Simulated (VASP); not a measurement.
# MoS2 in VASP: settings compared, part 2 of 2

VASP 6.6.1.

### Step 5. Relaxation of the atoms, LDA

INCAR reads:

```
  PREC = Accurate
  ENCUT = 520
  EDIFF = 1E-7
  ISMEAR = -1
  SIGMA = 0.05
  LREAL = False
  LASPH = True
  NELM = 100
  ALGO = Fast
  ISIF = 2
  LWAVE = False
  LCHARG = False
  GGA = CA
  IBRION = 2
  NSW = 60
  EDIFFG = -0.01
  KPAR = 4
```

KPOINTS reads:

```
Automatic mesh
0
Gamma
  12 12 1
```

POSCAR reads:

```
MoS2
1.0
    3.1284000000      0.0000000000      0.0000000000
   -1.5642000000      2.7366402760      0.0000000000
    0.0000000000      0.0000000000     20.0000000000
Mo S
1 2
Direct
    0.3333333333      0.6666666667      0.5000000000
    0.6666666667      0.3333333333      0.5782500000
    0.6666666667      0.3333333333      0.4217500000
```

Potentials or basis: VASP PAW LDA potentials, release 64 (Mo_sv, S).

Run with:

```sh
> cat potpaw_LDA.64/Mo_sv/POTCAR potpaw_LDA.64/S/POTCAR > POTCAR
> mpirun -np 4 vasp_std > vasp.out
```

OUTCAR:

```text
PREC = Accurate
   ENCUT = 520
   EDIFF = 1E-7
   ISMEAR = -1
   LREAL = False
   LASPH = True
   NELM = 100
   ISIF = 2
   GGA = CA
   IBRION = 2
   NSW = 60
   EDIFFG = -0.01

 ion  position               nearest neighbor table
   1  0.333  0.667  0.500-   2 2.39   3 2.39   2 2.39   3 2.39   2 2.40   3 2.40
   2  0.667  0.333  0.578-   1 2.39   1 2.39   1 2.40
   3  0.667  0.333  0.422-   1 2.39   1 2.39   1 2.40

  LATTYP: Found a base centered orthorhombic cell.
 ALAT       =     3.1284000000
 B/A-ratio  =     1.7495462703
 C/A-ratio  =     6.3930443677

  Lattice vectors:

 A1 = (   1.5642000000,  -2.7366402760,   0.0000000000)
 A2 = (   1.5642000000,   2.7366402760,   0.0000000000)
 A3 = (   0.0000000000,   0.0000000000,  20.0000000000)
[... 334 lines left out ...]
  free energy    TOTEN  =       -24.36044939 eV

  energy without entropy =      -24.36044938  energy(sigma->0) =      -24.36044938

 E-fermi :  -1.2640     XC(G=0):  -3.9259

 val. band max:       -2.1760401184   @ k =   0.3333   0.3333   0.0000
 cond. band min:      -0.4009616317   @ k =   0.3333   0.3333   0.0000
 fundamental gap:      1.7750784867
 Fermi energy:        -1.2640200709

 k-point     1 :       0.0000    0.0000    0.0000
  band No.  band energies     occupation
      1     -62.5910      2.00000
      2     -36.9698      2.00000
      3     -36.7146      2.00000
      4     -36.6970      2.00000
      5     -16.3342      2.00000
      6     -14.9275      2.00000
[... 457 lines left out ...]
      4     -36.8748      2.00000
      5     -14.1754      2.00000
      6     -14.0766      2.00000
[... 9 lines left out ...]
     16       1.4397      0.00000
     17       2.4055      0.00000

 [... further k-points ...]

------------------------ aborting loop because EDIFF is reached ----------------------------------------

  FORCE on cell =-STRESS in cart. coord.  units (eV):
  Direction    XX          YY          ZZ          XY          YZ          ZX
  --------------------------------------------------------------------------------------
  -------------------------------------------------------------------------------------
  Total       -0.4061039     -0.9809749     -0.0268376      0.0000000      0.0000000      0.0000000
  in kB       -3.7999486     -9.1790662     -0.2511222      0.0000000      0.0000000      0.0000000
  external PRESSURE =      -4.4100456 kB  Pullay stress =       0.0000000 kB
[... 18 lines left out ...]
  FREE ENERGIE OF THE ION-ELECTRON SYSTEM (eV)
  ---------------------------------------------------
  free  energy   TOTEN  =       -24.3604493854 eV

  energy  without entropy=      -24.3604493836  energy(sigma->0) =      -24.36044938

 reached required accuracy - stopping structural energy minimisation
```

OSZICAR:

```text
N       E                     dE             d eps       ncg     rms          rms(c)
DAV:   1     0.169926373162E+03    0.16993E+03   -0.13727E+04  1982   0.123E+03
DAV:   2    -0.147252223581E+02   -0.18465E+03   -0.18246E+03  1955   0.276E+02
DAV:   3    -0.256713259181E+02   -0.10946E+02   -0.10899E+02  1928   0.640E+01
[... 52 lines left out ...]
   4 F= -.24360443E+02 E0= -.24360443E+02  d E =-.159679E-04
       N       E                     dE             d eps       ncg     rms          rms(c)
DAV:   1    -0.243604425330E+02    0.34525E-06   -0.17706E-03  1504   0.516E-01    0.114E-02
RMM:   2    -0.243604489860E+02   -0.64531E-05   -0.68770E-05  1462   0.816E-02    0.465E-03
RMM:   3    -0.243604493294E+02   -0.34337E-06   -0.53008E-06  1467   0.220E-02    0.286E-03
RMM:   4    -0.243604493854E+02   -0.55937E-07   -0.82144E-07  1322   0.864E-03
   5 F= -.24360449E+02 E0= -.24360449E+02  d E =-.224499E-04
```

CONTCAR:

```text
MoS2
   1.00000000000000
     3.1284000000000001    0.0000000000000000    0.0000000000000000
    -1.5642000000000000    2.7366402760000001    0.0000000000000000
     0.0000000000000000    0.0000000000000000   20.0000000000000000
  Mo              S
     1     2
Direct
     0.3337268015708436    0.6674536032416961    0.5000000000000000
     0.6664699325645796    0.3329398650291505    0.5772569677471168
     0.6664699325645796    0.3329398650291505    0.4227430322528833

  0.00000000E+00  0.00000000E+00  0.00000000E+00
  0.00000000E+00  0.00000000E+00  0.00000000E+00
  0.00000000E+00  0.00000000E+00  0.00000000E+00
```

Wall time 47 s (4 MPI ranks of Intel Xeon 6975P-C (Granite Rapids), shared host); peak memory 0.31 GiB.

What came out:

| Quantity | Value |
| --- | --- |
| Free energy | -24.3604 eV |
| Energy gained by relaxing | 2.6 meV/atom |
| Ionic steps | 5 |
| Band gap on the k mesh | 1.78 eV, direct |

Step by step:
| step | energy change (eV) | largest force (eV/Å) | pressure (GPa) |
| --- | --- | --- | --- |
| 1 | 0.0000 | 0.3841 | -1.07 |
| 2 | -0.0077 | 0.0303 | -0.49 |
| 3 | -0.0078 | 0.0301 | -0.45 |
| 4 | -0.0078 | 0.0169 | -0.44 |
| 5 | -0.0078 | 0.0008 | -0.44 |

Final structure:
```xyz
3
Lattice="3.1284 0.0000 0.0000 -1.5642 2.7366 0.0000 0.0000 0.0000 20.0000" Properties=species:S:1:pos:R:3 pbc="T T T"
Mo    0.0000    1.8266   10.0000
S     1.5642    0.9111   11.5451
S     1.5642    0.9111    8.4549
```

LDA gaps usually lie below the measured ones, often by a third to a half.

### Step 6. Single point, LDA, spin-orbit coupling, no magnetisation

Edit INCAR of step 5 so:

```diff
@@ -12,6 +12,8 @@
   LCHARG = False
-  GGA = CA
-  IBRION = 2
-  NSW = 60
-  EDIFFG = -0.01
+  MAGMOM = 0 0 0 0 0 0 0 0 0
+  LORBIT = 11
+  LSORBIT = True
+  GGA_COMPAT = False
+  LMAXMIX = 4
+  NBANDS = 39
   KPAR = 4
```

KPOINTS is that of step 5.

POSCAR reads:

```
MoS2                                    
1.0
    3.1284000000      0.0000000000      0.0000000000
   -1.5642000000      2.7366402760      0.0000000000
    0.0000000000      0.0000000000     20.0000000000
  Mo              S             
     1     2
Direct
     0.3337268015708436    0.6674536032416961    0.5000000000000000
     0.6664699325645796    0.3329398650291505    0.5772569677471168
     0.6664699325645796    0.3329398650291505    0.4227430322528833
```

Potentials or basis: VASP PAW LDA potentials, release 64 (Mo_sv, S).

Run with:

```sh
> cat potpaw_LDA.64/Mo_sv/POTCAR potpaw_LDA.64/S/POTCAR > POTCAR
> mpirun -np 4 vasp_ncl > vasp.out
```

OUTCAR:

```text
PREC = Accurate
   ENCUT = 520
   EDIFF = 1E-7
   ISMEAR = -1
   LREAL = False
   LASPH = True
   NELM = 100
   ISIF = 2
   LORBIT = 11
   LSORBIT = True

 ion  position               nearest neighbor table
   1  0.334  0.667  0.500-   2 2.38   3 2.38   2 2.38   3 2.38   2 2.39   3 2.39
   2  0.666  0.333  0.577-   1 2.38   1 2.38   1 2.39
   3  0.666  0.333  0.423-   1 2.38   1 2.38   1 2.39

  LATTYP: Found a base centered orthorhombic cell.
 ALAT       =     3.1284000000
 B/A-ratio  =     1.7495462703
 C/A-ratio  =     6.3930443677

  Lattice vectors:

 A1 = (   1.5642000000,  -2.7366402760,   0.0000000000)
 A2 = (   1.5642000000,   2.7366402760,   0.0000000000)
 A3 = (   0.0000000000,   0.0000000000,  20.0000000000)

Analysis of symmetry for initial positions (statically):
=====================================================================
 Subroutine PRICEL returns:
 Original cell was already a primitive cell.

 Routine SETGRP: Setting up the symmetry group for a
 base centered orthorhombic supercell.

 Subroutine GETGRP returns: Found  4 space group operations
 (whereof  4 operations were pure point group operations)
 out of a pool of  8 trial point group operations.

The static configuration has the point symmetry C_2v.

Analysis of symmetry for dynamics (positions and initial velocities):
=====================================================================
 Subroutine PRICEL returns:
 Original cell was already a primitive cell.

 Routine SETGRP: Setting up the symmetry group for a
 base centered orthorhombic supercell.

 Subroutine GETGRP returns: Found  4 space group operations
 (whereof  4 operations were pure point group operations)
 out of a pool of  8 trial point group operations.

[... 1181 lines left out ...]
    -1.564200000  2.736640276  0.000000000     0.000000000  0.365411563  0.000000000
     0.000000000  0.000000000 20.000000000     0.000000000  0.000000000  0.050000000

 POSITION                                       TOTAL-FORCE (eV/Angst)
 -----------------------------------------------------------------------------------
     -0.00000      1.82658     10.00000        -0.000000      0.000367      0.000000
      1.56420      0.91114     11.54514         0.000000     -0.000184      0.001543
      1.56420      0.91114      8.45486         0.000000     -0.000184     -0.001543
 -----------------------------------------------------------------------------------
    total drift:                                0.000000     -0.000014      0.000000

  FREE ENERGIE OF THE ION-ELECTRON SYSTEM (eV)
  ---------------------------------------------------
  free  energy   TOTEN  =       -24.4626494867 eV

  energy  without entropy=      -24.4626494845  energy(sigma->0) =      -24.46264949

 Spin-Orbit-Coupling matrix elements

 Ion:    1  E_soc:     -0.1993471
 l=   1
     0.0000000    -0.0306362    -0.0306718
    -0.0306362     0.0000000    -0.0306376
    -0.0306718    -0.0306376     0.0000000
 l=   2
     0.0000000    -0.0004882     0.0000000    -0.0004907    -0.0021795
    -0.0004882     0.0000000    -0.0015844    -0.0004177    -0.0004882
     0.0000000    -0.0015844     0.0000000    -0.0015883     0.0000000
    -0.0004907    -0.0004177    -0.0015883     0.0000000    -0.0004909
    -0.0021795    -0.0004882     0.0000000    -0.0004909     0.0000000
 l=   3
     0.0000000     0.0000000     0.0000000     0.0000000     0.0000000     0.0000000     0.0000000
     0.0000000     0.0000000     0.0000000     0.0000000     0.0000000     0.0000000     0.0000000
     0.0000000     0.0000000     0.0000000     0.0000000     0.0000000     0.0000000     0.0000000
     0.0000000     0.0000000     0.0000000     0.0000000     0.0000000     0.0000000     0.0000000
[... 29 lines left out ...]
 l=   2
     0.0000000     0.0000000     0.0000000     0.0000000     0.0000000
     0.0000000     0.0000000     0.0000000     0.0000000     0.0000000
     0.0000000     0.0000000     0.0000000     0.0000000     0.0000000
     0.0000000     0.0000000     0.0000000     0.0000000     0.0000000
     0.0000000     0.0000000     0.0000000     0.0000000     0.0000000
 l=   3
     0.0000000     0.0000000     0.0000000     0.0000000     0.0000000     0.0000000     0.0000000
     0.0000000     0.0000000     0.0000000     0.0000000     0.0000000     0.0000000     0.0000000
     0.0000000     0.0000000     0.0000000     0.0000000     0.0000000     0.0000000     0.0000000
     0.0000000     0.0000000     0.0000000     0.0000000     0.0000000     0.0000000     0.0000000
     0.0000000     0.0000000     0.0000000     0.0000000     0.0000000     0.0000000     0.0000000
     0.0000000     0.0000000     0.0000000     0.0000000     0.0000000     0.0000000     0.0000000
     0.0000000     0.0000000     0.0000000     0.0000000     0.0000000     0.0000000     0.0000000

 total charge

# of ion       s       p       d       tot
------------------------------------------
    1        2.303   6.237   4.018  12.558
    2        1.361   2.344   0.000   3.705
    3        1.361   2.344   0.000   3.705
--------------------------------------------------
tot          5.026  10.924   4.018  19.968

 magnetization (x)

# of ion       s       p       d       tot
------------------------------------------
    1        0.000   0.000   0.000   0.000
    2       -0.000  -0.000   0.000  -0.000
    3        0.000   0.000   0.000   0.000
--------------------------------------------------
tot          0.000   0.000   0.000   0.000

 magnetization (y)

# of ion       s       p       d       tot
------------------------------------------
    1        0.000   0.000   0.000   0.000
    2       -0.000   0.000   0.000  -0.000
    3        0.000   0.000   0.000   0.000
--------------------------------------------------
tot          0.000   0.000   0.000   0.000

 magnetization (z)

# of ion       s       p       d       tot
------------------------------------------
    1        0.000   0.000   0.000   0.000
    2       -0.000  -0.000   0.000  -0.000
    3       -0.000  -0.000   0.000  -0.000
--------------------------------------------------
tot         -0.000  -0.000   0.000  -0.000
```

stdout:

```text
POSCAR found type information on POSCAR MoS
 POSCAR found :  2 types and       3 ions
 scaLAPACK will be used
 LDA part: xc-table for (Slater(with rela. corr.)+CA(PZ))
 , standard interpolation
 POSCAR, INCAR and KPOINTS ok, starting setup
 FFT: planning ... GRIDC
 FFT: planning ... GRID_SOFT
 FFT: planning ... GRID
 WAVECAR not read
 entering main loop
```

It took 5 min on 4 MPI ranks of Intel Xeon 6975P-C (Granite Rapids), shared host; peak memory 0.98 GiB.

What came out:

| Item | Value |
| --- | --- |
| Free energy | -24.4626 eV |
| Valence electrons inside the program's atomic spheres | Mo 12.56; S 3.71 |

### Step 7. Summary

| task | level | potentials or basis | spin | cell | k mesh | grid for exact exchange (PRECFOCK) | screening parameter | gap on the mesh (eV) | largest force (eV/Å) |
| --- | --- | --- | --- | --- | --- | --- | --- | --- | --- |
| relaxation of the atoms | PBE | VASP PAW PBE potentials, release 64 (Mo_sv, S) | off | atoms relaxed | 12 × 12 × 1 | - | - | 1.83 | 0.02 |
| single point | PBE | VASP PAW PBE potentials, release 64 (Mo_sv, S) | SOC, no magnetisation | as given | 12 × 12 × 1 | - | - | - | 0.02 |
| single point | HSE06 | VASP PAW PBE potentials, release 64 (Mo_sv, S) | off | as given | 6 × 6 × 1 | Fast | 0.2 1/A | 2.33 | 0.57 |
| relaxation of the atoms | LDA | VASP PAW LDA potentials, release 64 (Mo_sv, S) | off | atoms relaxed | 12 × 12 × 1 | - | - | 1.78 | - |
| single point | LDA | VASP PAW LDA potentials, release 64 (Mo_sv, S) | SOC, no magnetisation | as given | 12 × 12 × 1 | - | - | - | - |

Alike in all rows: cutoff (eV) 520; smearing fermi-dirac 0.05 eV.

Caveats: the PAW data sets were made with another functional, which shifts forces and pressure a little (some runs).

Absolute energies hang on the potentials; compare differences alone.
